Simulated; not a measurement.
## From the elastic tensor of Al₃Ru₂ to moduli and sound speeds

All numbers below come from an electronic-structure code, DFT PBE, scalar-relativistic, plane waves, PAW. Plane waves to 420 eV; Γ-centred k mesh 14×14×14; Gaussian smearing of 0.10 eV. No spin polarisation.

Space group I4/mmm (No. 139), tetragonal, a = 3.100 Å, c = 14.369 Å. Al on a site of symmetry 4mm has 4 Ru at 2.53 Å, 5 Al at 2.72–2.79 Å, 1 Ru at 2.88 Å and 4 Al at 3.10 Å; Al on a site of symmetry 4/mmm is surrounded by 8 Ru at 2.67 Å, 2 Al at 2.79 Å and 4 Al at 3.10 Å; Ru is surrounded by 8 Al at 2.53–2.67 Å, 1 Al at 2.88 Å and 5 Ru at 3.04–3.10 Å.

The cell was found from a proposed guess, not taken from experiment. In a metal, frequencies and elastic constants depend on the k mesh and the smearing, soft modes and shear constants most.

Relaxed-ion constants (GPa, on the Cartesian axes of the calculation):
C11 = 321.5, C12 = 116.8, C13 = 112.4, C22 = 321.5, C23 = 112.4, C33 = 280.4, C44 = 115.4, C55 = 115.4, C66 = 124.4 GPa; the others vanish.

Density 6.808 g/cm³; 5 atoms in 69.05 Å³.

With S = C⁻¹: B_V = (C11+C22+C33+2(C12+C13+C23))/9, G_V = (C11+C22+C33−C12−C13−C23+3(C44+C55+C66))/15, 1/B_R = S11+S22+S33+2(S12+S13+S23), 15/G_R = 4(S11+S22+S33−S12−S13−S23)+3(S44+S55+S66); Hill is their mean. Then v_l = √((B+4G/3)/ρ), v_t = √(G/ρ), v_m = [(2/v_t³+1/v_l³)/3]^(−1/3) and Θ = (ħ/k_B)·v_m·(6π²n/V)^(1/3) for n atoms in the volume V; E = 9BG/(3B+G), ν = (3B−2G)/(2(3B+G)) and A^U = 5G_V/G_R + B_V/B_R − 6.

| Item | Value |
| --- | --- |
| Bulk modulus, Voigt / Reuss / Hill | 178.5 / 177.7 / 178.1 GPa |
| Shear modulus, Voigt / Reuss / Hill | 109.8 / 108.4 / 109.1 GPa |
| Young's modulus | 272 GPa |
| Poisson ratio | 0.246 |
| Pugh ratio B/G | 1.63 (under 1.75, the rule of thumb for brittle) |
| Universal anisotropy index | 0.07 |
| Longitudinal and transverse sound speeds | 6895 and 4004 m/s |
| Debye temperature from the mean sound speed | 551 K |

The PBE elastic-constant run behind this (5 atoms in its input) took 24 min of wall time on one thread of Intel Xeon Platinum 8488C (Sapphire Rapids), with a peak memory of 1.5 GiB. Launch command: `dft run input.yaml --threads 1 --pin off --max-ram 2560MiB --backend cpu --events-out ev --progress --plain --runs-dir out`. The host was shared with other jobs. The program was a development build.
